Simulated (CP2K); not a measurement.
# TiSe (Pm-3m) in CP2K: a series of runs

Aim: see how the results for TiSe move with the level of theory and the settings. Levels: PBE, PBE+U. Tasks: single point.

Everything below comes from runs of CP2K 2026.2. Logs are shortened: lines on timing, memory, paths and dates and some standing lists are left out, and cuts for length are marked.

## 1. The structure

Symmetry: Pm-3m, No. 221, cubic system. Conventional cell: a = 3.204 Å, b = 3.204 Å, c = 3.204 Å, α = 90.00°, β = 90.00°, γ = 90.00°. Around Ti (site symmetry m-3m) lie 8 Se at 2.77 Å. Around Se (site symmetry m-3m) lie 8 Ti at 2.77 Å.

The cell was built by a generator and needn't be a form met in nature.

## 2. Single point, PBE

Contents of tise_scf.inp:

```
&GLOBAL
  PROJECT tise_scf
  RUN_TYPE ENERGY_FORCE
  PRINT_LEVEL LOW
&END GLOBAL
&FORCE_EVAL
  METHOD QS
  STRESS_TENSOR ANALYTICAL
  &DFT
    BASIS_SET_FILE_NAME BASIS_MOLOPT
    POTENTIAL_FILE_NAME GTH_POTENTIALS
    &MGRID
      CUTOFF 450
      REL_CUTOFF 60
      NGRIDS 5
    &END MGRID
    &QS
      METHOD GPW
      EPS_DEFAULT 1.0E-10
    &END QS
    &KPOINTS
      SCHEME MONKHORST-PACK 6 6 6
      GAMMA_CENTERED T
      SYMMETRY T
      SYMMETRY_BACKEND SPGLIB
    &END KPOINTS
    &SCF
      SCF_GUESS ATOMIC
      EPS_SCF 1.0E-6
      MAX_SCF 100
      ADDED_MOS 13
      CHOLESKY OFF
      EPS_EIGVAL 1.0E-7
      &DIAGONALIZATION ON
        ALGORITHM STANDARD
      &END DIAGONALIZATION
      &MIXING ON
        METHOD BROYDEN_MIXING
        ALPHA 0.4
        BETA 1.5
        NBUFFER 8
      &END MIXING
      &SMEAR ON
        METHOD FERMI_DIRAC
        ELECTRONIC_TEMPERATURE [K] 580.226
      &END SMEAR
    &END SCF
    &XC
      &XC_FUNCTIONAL PBE
      &END XC_FUNCTIONAL
    &END XC
    &PRINT
      &KPOINTS ON
      &END KPOINTS
      &MULLIKEN ON
      &END MULLIKEN
      &MO ON
        ENERGIES T
        OCCUPATION_NUMBERS T
        &EACH
          QS_SCF 0
        &END EACH
        ADD_LAST NUMERIC
      &END MO
      &E_DENSITY_CUBE ON
        STRIDE 1
      &END E_DENSITY_CUBE
      &V_HARTREE_CUBE ON
        STRIDE 1
      &END V_HARTREE_CUBE
      &ELF_CUBE ON
        STRIDE 1
      &END ELF_CUBE
    &END PRINT
  &END DFT
  &SUBSYS
    &CELL
      ABC 3.2035900000 3.2035900000 3.2035900000
      ALPHA_BETA_GAMMA 90.0000000000 90.0000000000 90.0000000000
      PERIODIC XYZ
    &END CELL
    &COORD
      SCALED
      Ti  0.0000000000 0.0000000000 0.0000000000
      Se  0.5000000000 0.5000000000 0.5000000000
    &END COORD
    &KIND Ti
      BASIS_SET DZVP-MOLOPT-SR-GTH-q12
      POTENTIAL GTH-PBE-q12
    &END KIND
    &KIND Se
      BASIS_SET DZVP-MOLOPT-SR-GTH-q6
      POTENTIAL GTH-PBE-q6
    &END KIND
    &PRINT
      &ATOMIC_COORDINATES ON
      &END ATOMIC_COORDINATES
      &CELL ON
      &END CELL
    &END PRINT
  &END SUBSYS
  &PRINT
    &FORCES ON
    &END FORCES
    &STRESS_TENSOR ON
    &END STRESS_TENSOR
  &END PRINT
&END FORCE_EVAL
```

Potentials or basis: GTH_POTENTIALS Ti GTH-PBE-q12, Se GTH-PBE-q6; DZVP-MOLOPT-SR-GTH basis.

On the command line:

```bash
$ OMP_NUM_THREADS=1 cp2k.psmp -i tise_scf.inp -o tise_scf.out
```

tise_scf.out:

```text

 CP2K| version string:                                       CP2K version 2026.2
 CP2K| Input file name                                              tise_scf.inp

 GLOBAL| Force Environment number                                              1
 GLOBAL| Basis set file name                                        BASIS_MOLOPT
 GLOBAL| Potential file name                                      GTH_POTENTIALS
 GLOBAL| MM Potential file name                                     MM_POTENTIAL
 GLOBAL| Coordinate file name                                      __STD_INPUT__
 GLOBAL| Method name                                                        CP2K
 GLOBAL| Project name                                                   tise_scf
 GLOBAL| Run type                                                   ENERGY_FORCE
 GLOBAL| FFT library                                                       FFTW3
[... 8 lines left out ...]
 GLOBAL| CPU model name                                                  UNKNOWN

 CELL| Volume [angstrom^3]:                                            32.878409
 CELL| Vector a [angstrom]:       3.204     0.000     0.000   |a| =     3.203590
 CELL| Vector b [angstrom]:       0.000     3.204     0.000   |b| =     3.203590
 CELL| Vector c [angstrom]:       0.000     0.000     3.204   |c| =     3.203590
 CELL| Angle (b,c), alpha [degree]:                                    90.000000
 CELL| Angle (a,c), beta  [degree]:                                    90.000000
 CELL| Angle (a,b), gamma [degree]:                                    90.000000
 CELL| Numerically orthorhombic:                                             YES
 CELL| Periodicity                                                           XYZ

 CELL_REF| Volume [angstrom^3]:                                        32.878409
 CELL_REF| Vector a [angstrom     3.204     0.000     0.000   |a| =     3.203590
 CELL_REF| Vector b [angstrom     0.000     3.204     0.000   |b| =     3.203590
 CELL_REF| Vector c [angstrom     0.000     0.000     3.204   |c| =     3.203590
 CELL_REF| Angle (b,c), alpha [degree]:                                90.000000
 CELL_REF| Angle (a,c), beta  [degree]:                                90.000000
 CELL_REF| Angle (a,b), gamma [degree]:                                90.000000
 CELL_REF| Numerically orthorhombic:                                         YES
 CELL_REF| Periodicity                                                       XYZ

[... 9 lines left out ...]

  Total number of            - Atomic kinds:                                   2
                             - Atoms:                                          2
                             - Shell sets:                                     2
                             - Shells:                                        13
                             - Primitive Cartesian functions:                 10
                             - Cartesian basis functions:                     45
                             - Spherical basis functions:                     39

  Maximum angular momentum of- Orbital basis functions:                        3
                             - Local part of the GTH pseudopotential:          2
                             - Non-local part of the GTH pseudopotential:      4

 MODULE QUICKSTEP: ATOMIC COORDINATES IN ANGSTROM

   Atom Kind Element         X             Y             Z       Z(eff)     Mass
      1    1 Ti   22      0.000000      0.000000      0.000000  12.0000  47.8670
      2    2 Se   34      1.601795      1.601795      1.601795   6.0000  78.9600

 SCF PARAMETERS         Density guess:                                    ATOMIC
                        --------------------------------------------------------
                        max_scf:                                             100
                        max_scf_history:                                       0
                        max_diis:                                              4
[... 5 lines left out ...]
                        --------------------------------------------------------
                        level_shift [a.u.]:                             0.000000
                        added MOs                                        13    0
                        --------------------------------------------------------
                        Mixing method:                            BROYDEN_MIXING
                                                charge density mixing in g-space
                        --------------------------------------------------------
[... 9 lines left out ...]
 *******************************************************************************
 BRILLOUIN| K-point scheme                                        Monkhorst-Pack
 BRILLOUIN| K-Point grid                                             6    6    6
 BRILLOUIN| Gamma-centered k-point mesh                                     ON
 BRILLOUIN| K-point symmetry accuracy                               0.100000E-05
 BRILLOUIN| K-Point point group symmetrization                                ON
 BRILLOUIN| Symmetry backend                                             SPGLIB
 BRILLOUIN| Symmetry reduction method                                    SPGLIB
 BRILLOUIN| Wavefunction type                                            COMPLEX
 BRILLOUIN| List of Kpoints [2 Pi/Bohr]                                       20
 BRILLOUIN| Number           Weight            X              Y              Z
 BRILLOUIN|     1           0.03704       -0.33333       -0.33333       -0.33333
 BRILLOUIN|     2           0.11111       -0.33333       -0.33333       -0.16667
 BRILLOUIN|     3           0.05556       -0.33333       -0.33333        0.00000
 BRILLOUIN|     4           0.05556       -0.33333       -0.33333        0.50000
 BRILLOUIN|     5           0.11111       -0.33333       -0.16667       -0.16667
 BRILLOUIN|     6           0.11111       -0.33333       -0.16667        0.00000
[... 12 lines left out ...]
 BRILLOUIN|    19           0.01389        0.00000        0.50000        0.50000
 BRILLOUIN|    20           0.00463        0.50000        0.50000        0.50000
 *******************************************************************************

 Extrapolation method: initial_guess

 Number of electrons:                                                         18
 Number of occupied orbitals:                                                  9
 Number of molecular orbitals:                                                22

 Number of orbital functions:                                                 39
 Number of independent orbital functions:                                     39

 SCF WAVEFUNCTION OPTIMIZATION

  Step     Update method      Time    Convergence         Total energy    Change
  ------------------------------------------------------------------------------
     1 NoMix/Diag. 0.40E+00    1.2     1.76996584       -68.1122417368 -6.81E+01
     2 Broy./Diag. 0.40E+00    1.2     0.00523908       -67.8902019910  2.22E-01
     3 Broy./Diag. 0.40E+00    1.2     0.00614941       -67.7280838798  1.62E-01
     4 Broy./Diag. 0.40E+00    1.2     0.00321409       -67.6656443600  6.24E-02
     5 Broy./Diag. 0.40E+00    1.2     0.00031775       -67.6834246520 -1.78E-02
     6 Broy./Diag. 0.40E+00    1.2     0.00038575       -67.6864457649 -3.02E-03
     7 Broy./Diag. 0.40E+00    1.2     0.00004979       -67.6858206077  6.25E-04
     8 Broy./Diag. 0.40E+00    1.2     0.00003947       -67.6861256907 -3.05E-04
     9 Broy./Diag. 0.40E+00    1.2     0.00001022       -67.6861975732 -7.19E-05
    10 Broy./Diag. 0.40E+00    1.2     0.00000279       -67.6861830043  1.46E-05
    11 Broy./Diag. 0.40E+00    1.2     0.00000137       -67.6861701199  1.29E-05
    12 Broy./Diag. 0.40E+00    1.2     0.00000007       -67.6861675718  2.55E-06

  *** SCF run converged in    12 steps ***

  Electronic density on regular grids:        -17.9999999998        0.0000000002
  Core density on regular grids:               17.9999999985       -0.0000000015
  Total charge density on r-space grids:       -0.0000000014
  Total charge density g-space grids:          -0.0000000014

  Overlap energy of the core charge distribution:               0.00000000000002
  Self energy of the core charge distribution:               -126.81165252497559
  Core Hamiltonian energy:                                     31.83896795539663
  Hartree energy:                                              36.78152829128896
  Exchange-correlation energy:                                 -9.49459110779799
  Electronic entropic energy:                                  -0.00042018578519
  Fermi energy:                                                 0.41695599545579

  Total energy:                                               -67.68616757184674
  Total energy (extrapolated to T->0):                        -67.68595747895414

 MO| EIGENVALUES AND OCCUPATION NUMBERS FOR K POINT 1
 MO|
 MO|  Index      Eigenvalue [a.u.]        Eigenvalue [eV]             Occupation
 MO|      1              -1.749546             -47.607563               2.000000
 MO|      2              -0.823640             -22.412393               2.000000
 MO|      3              -0.823425             -22.406529               2.000000
 MO|      4              -0.823425             -22.406529               2.000000
 MO|      5              -0.085517              -2.327029               2.000000
 MO|      6               0.204376               5.561347               2.000000
[... 14 lines left out ...]
 MO|     21               1.295694              35.257628               0.000000
 MO|     22               1.295694              35.257628               0.000000
 MO| Sum:                                                              16.250713
 MO| E(Fermi):            0.416956 a.u.         11.345950 eV
[... 340 lines left out ...]
 MO|      1              -1.750444             -47.632013               2.000000
 MO|      2              -0.821763             -22.361297               2.000000
 MO|      3              -0.820073             -22.315322               2.000000
 MO|      4              -0.820073             -22.315322               2.000000
 MO|      5              -0.164879              -4.486588               2.000000
 MO|      6               0.250810               6.824888               2.000000
[... 14 lines left out ...]
 MO|     21               1.190398              32.392367               0.000000
 MO|     22               1.190398              32.392367               0.000000
 MO| Sum:                                                              19.999980
 MO| E(Fermi):            0.416956 a.u.         11.345950 eV
 MO| Band gap:            0.047281 a.u.          1.286579 eV

 [... the levels of further k-points ...]

 The electron density is written in Cube    file format to the file:

 tise_scf-ELECTRON_DENSITY-1_0.cube

 !-----------------------------------------------------------------------------!
                     Mulliken Population Analysis

 #  Atom  Element  Kind  Atomic population                           Net charge
       1     Ti       1         11.819559                              0.180441
       2     Se       2          6.180441                             -0.180441
 # Total charge                             18.000000                 -0.000000

 !-----------------------------------------------------------------------------!

               ----- ELF is computed on the real space grid -----

 ELF is written in Cube    file format to the file:

 tise_scf-ELF_S1-1_0.cube

 ENERGY| Total FORCE_EVAL ( QS ) energy [hartree]            -67.686167521155880

 FORCES| Atomic forces [hartree/bohr]
 FORCES|   Atom     x               y               z               |f|
 FORCES|      1  6.58525589E-10  6.58374041E-10  6.58576987E-10   1.14054197E-09
 FORCES|      2 -1.92821962E-12 -1.78423302E-12 -1.96648767E-12   3.28155331E-12
 FORCES| Sum     6.56597369E-10  6.56589808E-10  6.56610500E-10
 FORCES| Total atomic force                                       1.13726322E-09

 STRESS| Analytical stress tensor [bar]
 STRESS|                        x                   y                   z
 STRESS|      x        1.24471892193E+04   2.54917651924E-04   2.59736646118E-04
 STRESS|      y        2.54917651924E-04   1.24471892191E+04   2.59722337093E-04
 STRESS|      z        2.59736646118E-04   2.59722337093E-04   1.24471892195E+04
 STRESS| 1/3 Trace                                             1.24471892193E+04
 STRESS| Determinant                                           1.92847438597E+12

 STRESS| Eigenvectors and eigenvalues of the analytical stress tensor [bar]
 STRESS|                        1                   2                   3
 STRESS| Eigenvalues   1.24471889581E+04   1.24471889643E+04   1.24471897356E+04
 STRESS|      x          -0.405998231027     -0.709367649489      0.576162281186
 STRESS|      y          -0.414074928060      0.704822839077      0.575991943926
 STRESS|      z           0.814682386182      0.004722644813      0.579888184283
```

Run time: 22 s. Hardware: 1 thread of Arm Neoverse V1, shared host; peak memory 0.24 GiB.

Results:

| Property | Result |
| --- | --- |
| Free energy | -1841.8343 eV |
| Pressure | 1.2 GPa |
| Band gap on the k mesh | none (metal or under the smearing width) |
| Mulliken charges | Ti +0.18; Se -0.18 e |

Caveat: Mulliken charges move with the basis; the basis of atomic orbitals isn't converged, which shifts pressures, moduli and gaps.

(Continued in part 2 of 2.)
